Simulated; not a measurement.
**Relaxing manganese (simple cubic)**

These are results of an electronic-structure code, DFT, PBEsol, plane waves (420 eV) with PAW, scalar-relativistic, not measurements. (PAW data from PBE, frozen cores regenerated.)

k-point mesh 13×13×13, Fermi-Dirac smearing 0.05 eV, starting moments 3.00 μB. Cell and atoms relax.

Starting structure:

```yaml
crystal:
  lattice:
    - [2.3324620846, 0.0, 0.0]
    - [0.0, 2.3324620846, 0.0]
    - [0.0, 0.0, 2.3324620846]
  atoms:
    - { symbol: Mn, position: [0.0, 0.0, 0.0], spin: 3.0 }
hamiltonian:
  xc: pbesol
  pseudopotentials:
    kind: paw
    paw:
      Mn: "pseudopotentials/Mn.paw"
basis:
  ecutwfc: 420
  fft_grid_basis: typed
kpoints:
  mp_grid: { grid: [13, 13, 13], shift: [0, 0, 0] }
magnetization:
  spin_polarized: true
scf:
  occupations: { method: fermi_dirac, width: 0.05 }
relax:
  max_steps: 60
  f_tol: 0.01
  cell: {}
```

Task: What cell does the relaxation end in?

Result: Pm-3m (spin ignored) with a = 2.253 Å; 11.44 Å³ per atom against 12.69 at the start (-9.9 %).

Task: How much energy does the relaxation gain?

Result: 79.5 meV per atom.

Task: Which magnetic state does it end in?

Result: ferromagnetic, net 0.25 μB per atom; moments 0.23 μB.

The PBEsol relaxation behind this took 6.8 s of wall time on 2 threads of Arm Neoverse V2. Launch command: `dft run input.yaml --threads 2 --pin off --max-ram 5120MiB --backend cpu --events-out ev --progress --plain --runs-dir out`. The host was shared, and the program was a development build.
